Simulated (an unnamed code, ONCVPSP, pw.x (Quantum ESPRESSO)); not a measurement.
From atom to crystal: ONCV potential for boron

```
Element                 : B (Z = 5)
Generator               : ONCVPSP 4.0.1
Type                    : optimised norm-conserving Vanderbilt (ONCV)
Functional              : PBEsol
Relativity              : scalar-relativistic
Frozen core             : [He]
Valence charge          : 3
Reference configuration : 2s2 2p1
Partial waves           : 2s: rc 1.70 bohr, ncon 4, nbas 9, qcut 5 1/bohr, 2 projectors, debl 3.1 Ha; 2p: rc 1.70 bohr, ncon 4, nbas 9, qcut 6.6 1/bohr, local; d scattering state at 0.11 Ha: rc 1.85 bohr, ncon 3, nbas 7, qcut 4.5 1/bohr, 2 projectors, debl 2.5 Ha
Local potential         : the p channel
Core correction         : polynomial model core, fcfact 0.2
```

Atomic tests: cutoffs needed: 14 Ha and 18 Ha (the cutoffs (Ha) at which the residual kinetic energy of the hardest occupied pseudo-wave falls to 1 and 0.1 mHa per electron); ghost test: no bound ghost flagged; no localised positive-energy state flagged; largest excitation error: +53 meV (all-electron minus pseudo) for 2s1 2p0, out of 4 test configurations.

Crystal test: diamond B in pw.x 7.5, no spin, 11³ k-points, Fermi–Dirac smearing 0.01 Ry, cutoffs 50/200 Ry. The reference is all-electron LAPW (unnamed code) with the same functional, mesh and smearing; V0 and B0 come from Birch–Murnaghan fits to the pressures at five volumes. Errors are pseudo minus all-electron; Δ is the rms difference of the E(V) curves that follow from these fits, minima aligned, over ±6 % about the mean V0. Mesh and smearing are coarse, so the numbers serve the comparison and aren't converged zero-temperature values; the lattice is a test structure that the element need not adopt.

```tsv
V (Å³/atom)	P all-electron (GPa)	P pseudo (GPa)
7.786	10.30	9.59
7.991	4.90	4.28
8.196	0.07	-0.46
8.401	-4.24	-4.70
8.606	-8.09	-8.49
```

All-electron: a0 = 4.033 Å (V0 = 8.20 Å³/atom), B0 = 182.1 GPa.

Pseudopotential: mean pressure error (GPa): -0.54; a0 (Å): 4.029; a0 error (%): -0.10; B0 error (%): -0.6; Δ (meV/atom): 1.0. The largest radius (1.85 bohr) exceeds half the bond length (1.65 bohr), so the spheres overlap, which is one possible source of error among others.

**Question.** At the middle volume, how do free energy and pressure move when the wave cutoff is lowered (ecutrho kept at four times it)?

**Answer.**

```
cutoff (Ry)  shift of F (meV/atom)  shift of P (GPa)
         22                 +220.9            -12.72
         30                  +22.3             -2.63
         40                   +0.3             -0.04
```

The 8 pw.x runs together took about 23 s on one core of a shared server CPU.
